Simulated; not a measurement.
Theory: DFT PBE, scalar-relativistic, plane waves, PAW. Cutoff 420 eV, Γ-centred meshes of about 0.25 Å⁻¹ or finer for metals and 0.3 Å⁻¹ for insulators (2π included), Gaussian smearing. No spin polarisation.

Relaxed structures of SbO₄, with energies over the first row. Coordination counts O atoms around Sb (those within 1.25 times the shortest such distance or 1.15 times the sum of covalent radii; a plus sign parts nearer from farther groups).

| # | form | sites | V (Å³/atom) | coordination | ΔE (meV/atom) |
| --- | --- | --- | --- | --- | --- |
| 1 | Pnnm | Sb 2a; O 4g, 4g | 15.9 | Sb 4+2 | 0 |
| 2 | C2/m | Sb 2a; O 4e, 4i | 14.7 | Sb 4+2 | 50 |
| 3 | Cmmm | Sb 4j; O 8m, 8p | 22.0 | Sb 4 | 66 |
| 4 | P-3m1 | Sb 1a; O 2c, 2d | 18.7 | Sb 6 | 159 |

A further structure, relaxed alike:

```yaml
crystal:
  lattice:
    - [4.51391, -2.50408, 0.00000]
    - [4.51391, 2.50408, 0.00000]
    - [-1.11590, 0.00000, 5.81602]
  atoms:
    - { symbol: Sb, position: [0.43668, 0.56332, 0.75000] }
    - { symbol: Sb, position: [0.56332, 0.43668, 0.25000] }
    - { symbol: O, position: [0.48465, 0.98108, 0.88772] }
    - { symbol: O, position: [0.01892, 0.51535, 0.61228] }
    - { symbol: O, position: [0.51535, 0.01892, 0.11228] }
    - { symbol: O, position: [0.98108, 0.48465, 0.38772] }
    - { symbol: O, position: [0.65799, 0.20672, 0.51872] }
    - { symbol: O, position: [0.79328, 0.34201, 0.98128] }
    - { symbol: O, position: [0.34201, 0.79328, 0.48128] }
    - { symbol: O, position: [0.20672, 0.65799, 0.01872] }
```

Question: Place it among the others.

Answer: It falls between rows 3 and 4, 85 meV/atom above row 1, with space group C2/c (No. 15) and 13.1 Å³/atom. Counting O atoms around Sb, this cell and row 1 both have Sb 4+2. This cell and row 1 both hold Sb–Sb chains and O–O pairs. Sb is surrounded by 4 O at 1.98–2.01 Å, 2 O at 2.30 Å and 2 Sb at 3.03 Å; around O on its first site lie 1 O at 1.31 Å and 1 Sb at 2.30 Å; O on its second site is surrounded by 2 Sb at 1.98–2.01 Å.

For metals, differences of a few meV/atom aren't resolved. Weakly bound directions are ill-defined at this level, which has no dispersion term (Pnnm, Cmmm, P-3m1), and this can change margins and order among such cells. These runs have no spin–orbit coupling, which can matter for Sb. In C2/m, P-3m1 an odd number of electrons in the primitive cell allows no gap without spin; a larger cell or a magnetic state could open one. A magnetic state wasn't ruled out in cells without spin, among them C2/m, P-3m1. Row 1 has imaginary phonons (to 276i cm⁻¹), so it is a saddle point at this level. A kick in its own cell came back all the same. With atoms moved at random, row 2 came back. Row 3, row 4 and the further cell had no clear such test and can be saddle points.

Wall time of the runs, where recorded: PBE cell relaxation (5 runs, 5 to 10 atoms), 21 s to 12 min each on one thread; PBE phonon run, 20 min on 3 threads. They ran on Intel Xeon Platinum 8259CL (Skylake/Cascade Lake). Launch command of the longest: `dft run input.yaml --threads 3 --pin off --max-ram 7680MiB --backend cpu --events-out ev --progress --plain --runs-dir out`. Each time covers all that its run computed. The hosts were shared, and the program was a development build.
